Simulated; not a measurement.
# WS3: a trial structure relaxed, part 2 of 2

Aim: relax a trial structure of WS3 and see where it ends.

DFT PBE, scalar-relativistic, plane waves, PAW. The steps go on from the part before.

**4. Another rough relaxation**

The last step of the unfinished run is taken as the new start.

input.yaml

```yaml
crystal:
  lattice:
    - [3.5147219513, 0.0, 0.0]
    - [0.0, 3.5147219513, 0.0]
    - [0.0, 0.0, 29.84495584]
  atoms:
    - { symbol: W, position: [0.0, 0.0, 0.3015584961] }
    - { symbol: S, position: [1.0, 0.0, 0.3742212717] }
    - { symbol: S, position: [1.0, 0.0, 0.2288957206] }
    - { symbol: S, position: [0.5, 0.5, 0.3015584961] }
  periodic: [true, true, false]
basis:
  ecutwfc: 420
kpoints:
  mp_grid: { grid: [6, 6, 1] }
hamiltonian:
  xc: pbe
scf:
  occupations: { method: gaussian, width: 0.1 }
  lower_state_search: "off"
output:
  forces: true
  stress: true
  eigenvalues: true
relax:
  adjacent_minimum: "off"
  f_tol: 0.04
  max_steps: 70
  cell: { stress_2d_tol: 0.16 }
```

Started as:

```
$ dft run input.yaml --threads 1 --pin off --max-ram 2048MiB --backend cpu --events-out ev --progress --plain --runs-dir out
```

What it wrote (excerpt; [...] marks lines left out):

```text
[...]
relax step   6: F+E_penalty+E_count = -13089.85815755 eV  Δ(F+E_penalty+E_count) = +3.890e-4 eV  max|allowed force component| = 2.248e-3 eV/Å  Δτ_max = 0.0000 Å  P = +0.004 N/m  Ω = 382.951 Å³  fix = [c, alpha, beta]  reactions: c +0.000 N/m  stress off target by 4.28e-3 N/m on what of [...]
SCF converged after 6 iterations
Free energy (F): -13089.858158 eV
[...]
E sigma→0 (E₀):  -13089.845595 eV
Entropy (-TS):   -0.025124 eV (-6.281 meV/atom)
Fermi energy:    -6.521608 eV
[...]
--- Forces (eV/Å), atoms counted from 1 ---
  atom   1  W      0.00000000     0.00000000     0.00000000
  atom   2  S      0.00000000     0.00000000     0.00224840
  atom   3  S      0.00000000     0.00000000    -0.00224840
  atom   4  S     -0.00000000    -0.00000000     0.00000000
[...]
--- 2D stress c σ (N/m, compression-positive) ---
        0.004277       0.000000       0.000000
        0.000000       0.004277       0.000000
        0.000000       0.000000       0.000000
  P = ½ c Tr σ = 0.0043 N/m
--- Band table (eV; the first three rows and the last of 10) ---
[... band rows left out ...]
[...]
--- Relaxed structure (5 steps of the walk, 5 accepted, 1 SCFs on fresh bases) ---
  F+E_penalty+E_count = -13089.85815755 eV   max|allowed force component| = 2.248e-3 eV/Å   (the final SCF, on the basis selected at the relaxed cell)
  cell:  # Å, volume = 382.9510 Å³
    - [3.434002284096765, 3.6712738482135962e-34, 0.0]
    - [3.6712738482135962e-34, 3.434002284096765, 0.0]
    - [0.0, 0.0, 32.47446931000633]
  atoms:
    - { symbol: W, position: [2.033448378571177e-34, 4.323753394435556e-35, 0.2771407875556653] }
    - { symbol: S, position: [0.9999999999999999, -1.211507139232933e-34, 0.3476575903597267] }
    - { symbol: S, position: [0.9999999999999999, -1.2286309150524798e-34, 0.2066239847516039] }
    - { symbol: S, position: [0.49999999999999994, 0.49999999999999994, 0.2771407875556653] }
```

Run time: 26 s. Hardware: 1 thread of Intel Xeon 6975P-C (Granite Rapids), shared host; peak memory 0.55 GiB.

**5. Final relaxation**

The end of the coarse run is the new start.

input.yaml

```yaml
crystal:
  lattice:
    - [3.4340022841, 0.0, 0.0]
    - [0.0, 3.4340022841, 0.0]
    - [0.0, 0.0, 32.47446931]
  atoms:
    - { symbol: W, position: [0.0, 0.0, 0.2771407876] }
    - { symbol: S, position: [1.0, 0.0, 0.3476575904] }
    - { symbol: S, position: [1.0, 0.0, 0.2066239848] }
    - { symbol: S, position: [0.5, 0.5, 0.2771407876] }
  periodic: [true, true, false]
basis:
  ecutwfc: 420
kpoints:
  mp_grid: { grid: [14, 14, 1] }
hamiltonian:
  xc: pbe
scf:
  occupations: { method: gaussian, width: 0.1 }
output:
  forces: true
  stress: true
  eigenvalues: true
  write_density: true
  write_potential: true
  elf: true
  volumetric_format: npy
relax:
  adjacent_minimum: "off"
  f_tol: 0.01
  max_steps: 80
  cell: { stress_2d_tol: 0.02 }
```

Started as:

```
$ dft run input.yaml --threads 1 --pin off --max-ram 2048MiB --backend cpu --events-out ev --progress --plain --runs-dir out
```

What it wrote (excerpt; [...] marks lines left out):

```text
Warning: RAYON_NUM_THREADS=1 ignored (pool sized by the plan → 1); use --threads N
[...]
[... 4 set-up lines as earlier in the session ...]
[...]
Crystal: 4 atoms, lattice volume = 382.951 Å³
Basis set: ecut = 420 eV, 7465 PW (Γ), exchange–correlation on 48×48×450 points (8 copies of the dense FFT grid, shifted against one another)
Bands: 20, of which v1, the nominal top of the filled ones, is band 16 counted from 1 (15 counted from 0)
[... 1 set-up line as earlier in the session ...]
Space group: P4/mmm (ITA 123), of the structure as read, at distance tolerance 7.3e-5 Å
k-points: 36 of 196
[...]
SCF iter   1: F=—  HF=-13089.900672 eV  |F-HF|=—  |Δ(HF+E_count)|=         —  Δρ=2.48e-3  dr2=1.59e-2  ethr=1.77e-3  ⟨swp⟩=14.7  Hψ=6507  notcnv=0
[...]
  atom   3  S      0.00000000     0.00000000     0.00026479
  atom   4  S      0.00000000     0.00000000     0.00000000
[...]
--- 2D stress c σ (N/m, compression-positive) ---
       -0.001477       0.000000       0.000000
        0.000000      -0.001477       0.000000
        0.000000       0.000000       0.000000
  P = ½ c Tr σ = -0.0015 N/m
--- Band table (eV; the first three rows and the last of 36) ---
[... band rows left out ...]
[...]
--- Relaxed structure (3 steps of the walk, 3 accepted, 1 SCFs on fresh bases) ---
  F+E_penalty+E_count = -13089.90092605 eV   max|allowed force component| = 2.648e-4 eV/Å   (the final SCF, on the basis selected at the relaxed cell)
  cell:  # Å, volume = 383.2410 Å³
    - [3.4353022049633246, 0.0, 0.0]
    - [0.0, 3.4353022049633246, 0.0]
    - [0.0, 0.0, 32.47446931]
  atoms:
    - { symbol: W, position: [2.0127845618619203e-36, -6.521011208073057e-37, 0.2771407876] }
    - { symbol: S, position: [1.0, 2.173670402691019e-37, 0.3476256599614487] }
    - { symbol: S, position: [1.0, 2.173670402691019e-37, 0.2066559152385514] }
    - { symbol: S, position: [0.5, 0.5, 0.2771407876] }
```

It took 45 s on 1 thread of Intel Xeon 6975P-C (Granite Rapids), shared host; peak memory 0.67 GiB.

The steps of the relaxation:

| step | energy from step 1 (eV/cell) | largest force component (eV/Å) | area (Å²) |
| --- | --- | --- | --- |
| 1 | 0.0000 | 0.0129 | 11.792 |
| 2 | 0.0000 | 0.0002 | 11.797 |
| 3 | 0.0000 | 0.0003 | 11.801 |
| 4 | 0.0000 | 0.0003 | 11.801 |

Step 1 is the start. The plane-wave basis is chosen anew at step 4, where the geometry repeats and the energy can jump.

```
                                                 before            after
                                 a (Å)            3.434            3.435
                                 b (Å)            3.434            3.435
                                 γ (°)             90.0             90.0
                        area (Å²/atom)             2.95             2.95
thickness between outermost nuclei (Å)             4.58             4.58
                 shortest distance (Å)            2.290            2.289
                           layer group  p4/mmm (No. 61)  p4/mmm (No. 61)
```

Density in a lattice plane of the grid's cell (edges 3.44 and 32.47 Å, at 0.000 of the third edge), which holds W and S.

Ten even steps from '0' (0.00 e/Å³) to '9' (2.32 e/Å³):
```
000000
000000
000000
000000
000000
000000
000000
000000
000000
000000
000000
000000
041014
930003
620002
141014
000000
000000
000000
000000
```
Columns run along the first of these edges and rows up along the second, over one cell in 6 and 20 even steps from the bottom left corner. Atoms in the plane (fractional): W at (0.00, 0.28), S at (1.00, 0.35), S at (1.00, 0.21).

ELF in the same plane.

Ten even steps from ' ' (0.00) to '@' (0.81):
```
            
            
            
            
            
            
            
            
            
            
            
##++..  ..++
  @@@@..@@@@
**--......--
==--::..::--
::@@@@..@@@@
++==      ==
            
            
            
```
Columns run along the first of these edges and rows up along the second, over one cell in 6 and 20 even steps from the bottom left corner. Atoms in the plane (fractional): W at (0.00, 0.28), S at (1.00, 0.35), S at (1.00, 0.21).

Both are smooth fields of the valence electrons: close to the nuclei they are not physical.

Maxima of ELF outside the ion cores: 0.93 beside S, off the lines to its neighbours, 0.9 Å from S; 0.87 in the shell around S, 0.8 Å from S.

**6. Summary of results**

The summary covers parts 1 to 2. Changes of volume or cell count from the first structure of part 1.

| quantity | value |
| --- | --- |
| symmetry at the end (tolerance 0.05 Å) | layer group p4/mmm (No. 61) |
| relaxed cell | a = 3.435 Å, b = 3.435 Å, γ = 90.0° |
| area | 2.95 Å²/atom |
| thickness between outermost nuclei | 4.58 Å |
| energy over the elements | +0.28 eV/atom |
| gap on the mesh | none (metal) |

The layer group p4/mmm (No. 61) is kept, and the area per atom shrinks by 27.2 % from the first guess. The formation energy is positive, so the separate elements lie lower. No finished test with a distortion of lower symmetry is shown, so the end may be a saddle point. Spin-orbit coupling is left out for W. Where forces pass 15 eV/Å atoms stand far too close, the PAW spheres overlap strongly and those numbers are rough.
